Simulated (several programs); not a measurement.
# ZnSnP2 (ordering on wurtzite) from semi-empirical methods to plane-wave DFT

An ordered 4-atom cell of ZnSnP2 on the wurtzite lattice (P3m1), relaxed with r2SCAN in the unnamed code, was computed with several methods. The symmetry is P3m1 (No. 156, trigonal); conventional cell a = 3.989 Å, c = 6.586 Å, 22.69 Å³ an atom. Zn has 4 P at 2.36–2.49 Å; Sn has 4 P at 2.46–2.57 Å; P has 1 Zn at 2.49 Å and 3 Sn at 2.57 Å; P has 3 Zn at 2.36 Å and 1 Sn at 2.46 Å. Values at 0 K without nuclear motion; spin polarisation is off, and the phase may be a hypothetical one.

```yaml
crystal:
  lattice:
    - [3.98876, 0.00000, 0.00000]
    - [-1.99438, 3.45436, 0.00000]
    - [0.00000, 0.00000, 6.58603]
  atoms:
    - { symbol: Zn, position: [0.33333, 0.66667, 0.97443] }
    - { symbol: Sn, position: [0.66667, 0.33333, 0.52431] }
    - { symbol: P, position: [0.33333, 0.66667, 0.35279] }
    - { symbol: P, position: [0.66667, 0.33333, 0.89847] }
```

Gaps and times are for a single point on this cell; volume and bulk modulus come from each method's own relaxation or energy curve at fixed shape, which is too stiff where a cell has free coordinates or axes. Times are rough, from shared hosts (Arm Neoverse V1), and each method has its own mesh and cell size. A double dagger marks a value from a curve with shape and coordinates held. A star marks a curve whose lowest point is an end point. PM6 (MOPAC), PM7 (MOPAC), GFN1-xTB (tblite), GFN2-xTB (tblite) treat a cluster of cells at its zone centre, which samples few k points: where these miss a band edge, the gap comes out too large for that reason alone. Gaps from k meshes are read at a limited set of points (mesh, symmetry points, PBE's band edges), so each method's own least gap may be somewhat smaller. xTB and the PM methods were fitted mostly to molecules, and can miss a solid's gap by electronvolts. Minimal bases can be far off for gaps. Times of the plane-wave ladder aren't listed, since it ran on unlike processors and cards. d marks a direct gap, i an indirect one (no mark: not told apart), a dash a value that wasn't computed or didn't pass its checks.

| method | kind | gap (eV) | own volume (Å³/atom) | bulk modulus (GPa) | atoms computed | processor time |
| --- | --- | --- | --- | --- | --- | --- |
| PBEsol | semilocal | – | 22.31 | – | 4 | – |
| light PBE (260 eV and a coarse mesh) | light plane-wave | overlap 0.01 | – | – | 4 | 3.1 s |
| GFN1-xTB (tblite) | tight binding | 0 | 24.16‡ | 64‡ | cluster | – |
| PM7 (MOPAC) | semi-empirical | 5.30 | 24.24‡ | 129‡ | cluster | – |
| PM6 (MOPAC) | semi-empirical | 4.17 | – | – | cluster | – |
| PBE/SZV (CP2K) | small basis | overlap 0.01 | 24.84*‡ | 64*‡ | 4 | – |
| GFN2-xTB (tblite) | tight binding | 0 | 23.48‡ | 46‡ | cluster | – |
| PBE | semilocal | overlap 0.01 | 23.30 | 65‡ | 4 | – |
| LDA | semilocal | overlap 0.01 | 21.71 | – | 4 | – |
| PBE/single zeta (GPAW) | small basis | overlap 0.01 | – | – | 4 | – |
| PBE/DZVP (CP2K) | small basis | overlap 0.01 | 23.69‡ | 63‡ | 4 | – |
| r2SCAN | semilocal | 0.01 | 22.69 | 72‡ | 4 | – |
| PBE+SOC | semilocal | 0.02 i | – | – | 4 | – |
| PBE0 | hybrid | 1.02 d | – | – | 4 | – |
| HSE06 | hybrid | 0.40 d | 22.85 | – | 4 | – |
| HSE06+SOC | hybrid | 0.39 d | – | – | 4 | – |

Against HSE06 (0.40 eV) and with closed or daggered gaps left aside, the nearest gap at the points sampled is that of HSE06+SOC (-0.01 eV) and the farthest that of PM7 (MOPAC) (+4.90 eV). HSE06 is only a yardstick of convenience, and nearness to it can be luck.

Volumes against r2SCAN's: PBEsol -1.7 %, PBE +2.7 %, LDA -4.3 %, HSE06 +0.7 %.

With PBE and r2SCAN the bands overlap or touch, or nearly. Semilocal functionals can close a real gap, so this doesn't show a metal; small gaps of other methods may in turn close between the points read or with spin-orbit coupling, and the solid may be a semimetal.

Only the rows marked +SOC include spin-orbit coupling.
